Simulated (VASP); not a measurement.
# MoS2 in VASP: notebook

The runs below take MoS2 through single point, relaxation of the atoms, with HSE06, LDA.

All numbers are computed with VASP 6.6.1; they aren't measurements. Logs are shortened: lines on timing, memory, paths and dates and some standing lists are left out, and cuts for length are marked.

## (1) Starting point

The cell holds a slab with vacuum, 3 atoms: a = 3.192 Å, b = 3.168 Å, c = 20.000 Å, α = 90.00°, β = 90.00°, γ = 120.25°.

## (2) Single point, HSE06

Contents of POSCAR:

```
MoS2                                    
1.0
    3.1916000000      0.0000000000      0.0000000000
   -1.5958000000      2.7366402760      0.0000000000
    0.0000000000      0.0000000000     20.0000000000
  Mo              S             
     1     2
Direct
     0.3329567366656592    0.6659134734313272    0.5000000000000000
     0.6668549650171719    0.3337099299343349    0.5782505479747534
     0.6668549650171719    0.3337099299343349    0.4217494520252466
```

Contents of INCAR.step1:

```
SYSTEM = MoS2
PREC = Accurate
ENCUT = 520
EDIFF = 1E-5
ISMEAR = -1
SIGMA = 0.05
LREAL = .False.
LASPH = .True.
NELM = 80
ALGO = Normal
ISIF = 2
LWAVE = .True.
LCHARG = .False.
GGA = PE
KPAR = 4
```

Contents of INCAR.step2:

```
SYSTEM = MoS2
PREC = Accurate
ENCUT = 520
EDIFF = 1E-7
ISMEAR = -1
SIGMA = 0.05
LREAL = .False.
LASPH = .True.
NELM = 80
ALGO = Normal
ISIF = 2
LWAVE = .False.
LCHARG = .False.
GGA = PE
LHFCALC = .True.
HFSCREEN = 0.2
PRECFOCK = Fast
ISTART = 1
KPAR = 4
```

Contents of KPOINTS:

```
regular mesh
0
Gamma
  6 6 1
  0 0 0
```

Potentials or basis: VASP PAW PBE potentials, release 64 (Mo_sv, S).

On the command line:

```
cat potpaw_PBE.64/Mo_sv/POTCAR potpaw_PBE.64/S/POTCAR > POTCAR
cp INCAR.step1 INCAR
mpirun -np 4 vasp_std > vasp.out
cp INCAR.step2 INCAR
mpirun -np 4 vasp_std > vasp.out
```

OUTCAR:

```text
SYSTEM = MoS2
   PREC = Accurate
   ENCUT = 520
   EDIFF = 1E-7
   ISMEAR = -1
   LREAL = .False.
   LASPH = .True.
   NELM = 80
   ISIF = 2
   GGA = PE
   LHFCALC = .True.
   HFSCREEN = 0.2
   PRECFOCK = Fast
   ISTART = 1

 ion  position               nearest neighbor table
   1  0.333  0.666  0.500-   2 2.41   3 2.41   2 2.41   3 2.41   2 2.41   3 2.41
   2  0.667  0.334  0.578-   1 2.41   1 2.41   1 2.41
   3  0.667  0.334  0.422-   1 2.41   1 2.41   1 2.41

  Warning from LATTYP: Monoclinic adjustment (A1->A3, A2->A1, A3->A2)!
  LATTYP: Found a base centered orthorhombic cell.
 ALAT       =     3.1916000000
 B/A-ratio  =     1.7149017897
 C/A-ratio  =     6.2664494298

  Lattice vectors:

 A1 = (   1.5958000000,  -2.7366402760,   0.0000000000)
 A2 = (   1.5958000000,   2.7366402760,   0.0000000000)
 A3 = (   0.0000000000,   0.0000000000,  20.0000000000)

Analysis of symmetry for initial positions (statically):
=====================================================================
 Subroutine PRICEL returns:
 Original cell was already a primitive cell.

 Routine SETGRP: Setting up the symmetry group for a
 base centered orthorhombic supercell.

 Subroutine GETGRP returns: Found  4 space group operations
 (whereof  4 operations were pure point group operations)
 out of a pool of  8 trial point group operations.

The static configuration has the point symmetry C_2v.

Analysis of symmetry for dynamics (positions and initial velocities):
=====================================================================
 Subroutine PRICEL returns:
 Original cell was already a primitive cell.

 Routine SETGRP: Setting up the symmetry group for a
 base centered orthorhombic supercell.

 Subroutine GETGRP returns: Found  4 space group operations
 (whereof  4 operations were pure point group operations)
 out of a pool of  8 trial point group operations.

The dynamic configuration has the point symmetry C_2v.

 Subroutine INISYM returns: Found  4 space group operations
 (whereof  4 operations are pure point group operations),
 and found     1 'primitive' translations

----------------------------------------------------------------------------------------

                                     Primitive cell

  volume of cell :     174.6852

[... 84 lines left out ...]
   ISIF   =      2    stress and relaxation
   ISYM   =      3    0-nonsym 1-usesym 2-fastsym
   POTIM  = 0.5000    time-step for ionic-motion
   TEBEG  =    0.0;   TEEND  =   0.0 temperature during run
   PSTRESS=    0.0 pullay stress
   NELECT =      26.0000    total number of electrons
   NUPDOWN=      -1.0000    fix difference up-down
   EMIN   =  10.00;   EMAX   =-10.00  energy-range for DOS
   EFERMI =   0.00;   METHOD = LEGACY
   ISMEAR =    -1;   SIGMA  =   0.05  broadening in eV -4-tet -1-fermi 0-gaus
   EFERMI_NEDOS =   21; number of points for ismear=-14 and -15
   IALGO  =     38    algorithm
   IMIX   =      1    mixing-type and parameters
     AMIX     =   0.40;   BMIX     =  1.00
     AMIX_MAG =   1.60;   BMIX_MAG =  1.00
  volume/ion in A,a.u.               =      58.23       392.94
  Fermi-wavevector in a.u.,A,eV,Ry     =   0.867589  1.639505 10.241244  0.752710
  Thomas-Fermi vector in A             =   1.986144
   LORBIT       =      0    0 simple, 1 ext, 2 COOP (PROOUT), +10 PAW based schemes
   GGA     = PE    functional components
   LHFCALC =     T    Hartree Fock is set to
   PRECFOCK=fast      Normal, Fast or Accurate (Low or Medium for compatibility)
   ENCUT4O =  -1.0   cutoff for four orbital integrals eV
   NKREDX  =     1    reduce k-point grid by
   NKREDY  =     1    reduce k-point grid by
   NKREDZ  =     1    reduce k-point grid by
   AEXX    =    0.2500 exact exchange contribution
   HFSCREEN=    0.2000 screening length (either q_TF or 0.3 A-1)
   HFSCREENC=   0.2000 screening length for correlation (either q_TF or 0.3 A-1)
   ENCUTFOCK=  -1.0 apply spherical cutoff to Coloumb kernel
   IVDW    =     0    specifies the selected vdW correction
   LEPSILON=     F    determine dielectric tensor
   LRPA    =     F    only Hartree local field effects (RPA)
 non-spin polarized calculation
  energy-cutoff  :      520.00
  volume of cell :      174.69
 maximum number of plane-waves:      4729
  NGX = 14; NGY = 14; NGZ = 90

 number of electron      26.0000001 magnetization

 Free energy of the ion-electron system (eV)
  ---------------------------------------------------
  ext. energy  EPLUGINS =         0.00000000
  ---------------------------------------------------
  free energy    TOTEN  =       -26.23358644 eV

  energy without entropy =      -26.23358644  energy(sigma->0) =      -26.23358644

 E-fermi :  -1.3819     XC(G=0):  -3.1581

 val. band max:       -2.4262202501   @ k =   0.3333   0.3333   0.0000
 cond. band min:      -0.2367849325   @ k =   0.3333   0.3333   0.0000
 fundamental gap:      2.1894353176
 Fermi energy:        -1.3819404575

 k-point     1 :       0.0000    0.0000    0.0000
  band No.  band energies     occupation
      1     -67.3319      2.00000
      2     -40.0549      2.00000
      3     -39.8104      2.00000
      4     -39.7942      2.00000
      5     -18.1405      2.00000
      6     -16.7012      2.00000
[... 237 lines left out ...]
      4     -39.9216      2.00000
      5     -16.0229      2.00000
      6     -15.8443      2.00000
[... 9 lines left out ...]
     16       2.3135      0.00000
     17       2.8074      0.00000

------------------------ aborting loop because EDIFF is reached ----------------------------------------

  FORCE on cell =-STRESS in cart. coord.  units (eV):
  Direction    XX          YY          ZZ          XY          YZ          ZX
  --------------------------------------------------------------------------------------
  -------------------------------------------------------------------------------------
  Total       -1.6732477     -1.0974412     -1.7414154      0.0000000      0.0000000      0.0000000
  in kB      -15.3466877    -10.0655071    -15.9719076      0.0000000      0.0000000      0.0000000
  external PRESSURE =     -13.7947008 kB  Pullay stress =       0.0000000 kB

 VOLUME and BASIS-vectors are now :
 -----------------------------------------------------------------------------
  energy-cutoff  :      520.00
  volume of cell :      174.69
      direct lattice vectors                 reciprocal lattice vectors
     3.191600000  0.000000000  0.000000000     0.313322471  0.182705781  0.000000000
    -1.595800000  2.736640276  0.000000000     0.000000000  0.365411563  0.000000000
     0.000000000  0.000000000 20.000000000     0.000000000  0.000000000  0.050000000

 POSITION                                       TOTAL-FORCE (eV/Angst)
 -----------------------------------------------------------------------------------
     -0.00000      1.82237     10.00000        -0.000000      0.014985      0.000000
      1.59580      0.91324     11.56501         0.000000     -0.007492     -0.546458
      1.59580      0.91324      8.43499         0.000000     -0.007492      0.546458
 -----------------------------------------------------------------------------------
    total drift:                               -0.000000     -0.000072      0.000000

  FREE ENERGIE OF THE ION-ELECTRON SYSTEM (eV)
  ---------------------------------------------------
  free  energy   TOTEN  =       -26.2335864406 eV

  energy  without entropy=      -26.2335864405  energy(sigma->0) =      -26.23358644
```

OSZICAR.step1:

```text
N       E                     dE             d eps       ncg     rms          rms(c)
DAV:   1     0.168002911766E+03    0.16800E+03   -0.13696E+04   602   0.122E+03
DAV:   2    -0.117145456999E+02   -0.17972E+03   -0.17672E+03   594   0.268E+02
DAV:   3    -0.231797484036E+02   -0.11465E+02   -0.11195E+02   575   0.640E+01
[... 11 lines left out ...]
DAV:  15    -0.218493202490E+02   -0.90813E-04   -0.15662E-05   367   0.228E-02    0.105E-02
DAV:  16    -0.218494240585E+02   -0.10381E-03   -0.92399E-06   384   0.134E-02    0.445E-03
DAV:  17    -0.218494417584E+02   -0.17700E-04   -0.92568E-07   257   0.646E-03    0.388E-03
DAV:  18    -0.218494544011E+02   -0.12643E-04   -0.27403E-06   356   0.718E-03    0.211E-03
DAV:  19    -0.218494595635E+02   -0.51624E-05   -0.17593E-07   221   0.210E-03
   1 F= -.21849460E+02 E0= -.21849460E+02  d E =-.903737E-08
```

Wall time 5.7 min (4 MPI ranks of AMD EPYC 9R45 (Zen 5), shared host); peak memory 0.38 GiB.

Results:

| Item | Value |
| --- | --- |
| Free energy | -26.2336 eV |
| Largest force | 0.547 eV/Å |
| Band gap on the k mesh | 2.19 eV, direct |

Forces on the atoms (eV/Å):
```
Mo   0.000  0.015  0.000
S    0.000 -0.007 -0.546
S    0.000 -0.007  0.546
```

Levels at points of the mesh, in eV from the valence-band top:
```tsv
k point	band 9	band 10	band 11	band 12	band 13	band 14	band 15	band 16	band 17
(0.00, 0.00, 0.00)	-2.95	-2.14	-1.71	-1.64	-0.09	3.50	3.56	3.71	3.81
(0.50, 0.00, 0.00)	-4.69	-3.55	-2.28	-1.14	-0.83	2.93	3.49	4.77	5.27
(0.00, 0.50, 0.00)	-4.68	-3.66	-2.24	-1.24	-0.77	2.94	3.50	4.74	5.23
```

Caveat: the PAW data sets were made with another functional, which shifts forces and pressure a little.

## (3) Relaxation of the atoms, LDA

Contents of INCAR:

```
PREC     = Accurate       # precision mode
ENCUT    = 520            # plane-wave cutoff, eV
EDIFF    = 1E-7           # SCF threshold, eV
ISMEAR   = -1             # smearing method
SIGMA    = 0.05           # smearing width, eV
LREAL    = F              # projectors in reciprocal space
LASPH    = T              # aspherical terms in the spheres
NELM     = 100            # most SCF steps
ALGO     = Normal         # electronic algorithm
ISIF     = 2              # what is computed and relaxed
LWAVE    = F              # write WAVECAR
LCHARG   = F              # write CHGCAR
GGA      = CA             # functional
IBRION   = 2              # ionic algorithm
NSW      = 60             # ionic steps
EDIFFG   = -0.02          # ionic threshold
KPAR     = 4
```

Contents of KPOINTS:

```
Automatic mesh
0
Gamma
  12 12 1
```

Contents of POSCAR:

```
MoS2
1.0
    3.1916000000      0.0000000000      0.0000000000
   -1.5958000000      2.7366402760      0.0000000000
    0.0000000000      0.0000000000     20.0000000000
Mo S
1 2
Direct
    0.3333333333      0.6666666667      0.5000000000
    0.6666666667      0.3333333333      0.5782500000
    0.6666666667      0.3333333333      0.4217500000
```

Potentials or basis: VASP PAW LDA potentials, release 64 (Mo_sv, S).

On the command line:

```
cat potpaw_LDA.64/Mo_sv/POTCAR potpaw_LDA.64/S/POTCAR > POTCAR
mpirun -np 4 vasp_std > vasp.out
```

Run time: 49 s. Hardware: 4 MPI ranks of Intel Xeon 6975P-C (Granite Rapids), shared host; peak memory 0.3 GiB.

Results (log left out):

```
Free energy                  : -24.3379 eV
Energy gained by relaxing    : 6.0 meV/atom
Ionic steps                  : 5
Largest force after relaxing : 0.014 eV/Å
Band gap on the k mesh       : 1.53 eV, indirect (least direct gap 1.66 eV)
```

Forces in eV/Å, atoms in the order of the input:
```
Mo   0.000 -0.014  0.000
S    0.000  0.007 -0.011
S    0.000  0.007  0.011
```

The path:
| step | energy change (eV) | largest force (eV/Å) | pressure (GPa) |
| --- | --- | --- | --- |
| 1 | 0.0000 | 0.5789 | -1.92 |
| 2 | -0.0179 | 0.0547 | -1.08 |
| 3 | -0.0180 | 0.0242 | -0.99 |
| 4 | -0.0180 | 0.0225 | -1.02 |
| 5 | -0.0180 | 0.0137 | -1.01 |

Final structure:
```
Mo S
1.0
     3.19160    0.00000    0.00000
    -1.59580    2.73664    0.00000
     0.00000    0.00000   20.00000
Mo S
1 2
Direct
  0.33302 0.66604 0.50000
  0.66682 0.33365 0.57675
  0.66682 0.33365 0.42325
```

Levels at points of the mesh, in eV from the valence-band top:
| k point | band 9 | band 10 | band 11 | band 12 | band 13 | band 14 | band 15 | band 16 | band 17 |
| --- | --- | --- | --- | --- | --- | --- | --- | --- | --- |
| (0.00, 0.00, 0.00) | -2.78 | -1.78 | -1.70 | -1.64 | 0.00 | 2.69 | 2.75 | 3.01 | 3.10 |
| (0.50, 0.00, 0.00) | -4.20 | -3.32 | -1.87 | -1.05 | -0.71 | 2.16 | 2.70 | 3.86 | 4.40 |
| (0.00, 0.50, 0.00) | -4.19 | -3.42 | -1.83 | -1.14 | -0.66 | 2.17 | 2.72 | 3.83 | 4.37 |

As with any semilocal functional, this LDA gap is likely too small.

## (4) Single point, LDA, spin-orbit coupling, no magnetisation

Edit INCAR of step 3 so:

```diff
@@ -11,7 +11,12 @@
 LWAVE    = F              # write WAVECAR
-LCHARG   = F              # write CHGCAR
-GGA      = CA             # functional
-IBRION   = 2              # ionic algorithm
-NSW      = 60             # ionic steps
-EDIFFG   = -0.02          # ionic threshold
+LCHARG   = T              # write CHGCAR
+LNONCOLLINEAR= T              # non-collinear magnetism
+MAGMOM   = 0 0 0 0 0 0 0 0 0 # initial moments
+LORBIT   = 11             # projections on sites
+LSORBIT  = T              # spin-orbit coupling
+GGA_COMPAT= F            
+LMAXMIX  = 4              # l up to which the mixer works
+LVHAR    = T            
+LVACPOTAV= T            
+NBANDS   = 39             # bands
 KPAR     = 4
```

KPOINTS is that of step 3.

Contents of POSCAR:

```
MoS2                                    
1.0
    3.1916000000      0.0000000000      0.0000000000
   -1.5958000000      2.7366402760      0.0000000000
    0.0000000000      0.0000000000     20.0000000000
  Mo              S             
     1     2
Direct
     0.3330186752127124    0.6660373505254338    0.5000000000000000
     0.6668239957436453    0.3336479913872816    0.5767455677213609
     0.6668239957436453    0.3336479913872816    0.4232544322786391
```

On the command line:

```
cat potpaw_LDA.64/Mo_sv/POTCAR potpaw_LDA.64/S/POTCAR > POTCAR
mpirun -np 4 vasp_ncl > vasp.out
```

Run time: 5.3 min. Hardware: 4 MPI ranks of Intel Xeon 6975P-C (Granite Rapids), shared host; peak memory 0.98 GiB.

The run converged. Its results:

```
Free energy                                           : -24.4402 eV
Largest force                                         : 0.014 eV/Å
Valence electrons inside the program's atomic spheres : Mo 12.53; S 3.70
```

Forces in eV/Å, atoms in the order of the input:
```
Mo   0.000 -0.014  0.000
S    0.000  0.007 -0.009
S    0.000  0.007  0.009
```

## (5) Summary

| task | level | potentials or basis | spin | cell | k mesh | grid for exact exchange (PRECFOCK) | screening parameter | gap on the mesh (eV) | largest force (eV/Å) |
| --- | --- | --- | --- | --- | --- | --- | --- | --- | --- |
| single point | HSE06 | VASP PAW PBE potentials, release 64 (Mo_sv, S) | off | as given | 6 × 6 × 1 | Fast | 0.2 1/A | 2.19 | 0.55 |
| relaxation of the atoms | LDA | VASP PAW LDA potentials, release 64 (Mo_sv, S) | off | atoms relaxed | 12 × 12 × 1 | - | - | 1.53 | 0.01 |
| single point | LDA | VASP PAW LDA potentials, release 64 (Mo_sv, S) | SOC, no magnetisation | as given | 12 × 12 × 1 | - | - | - | 0.01 |

Alike in all rows: cutoff (eV) 520; smearing fermi-dirac 0.05 eV.

Caveats: the PAW data sets were made with another functional, which shifts forces and pressure a little (some runs).

Total energies depend on the potentials used, so only differences within one code and one set of settings carry meaning.
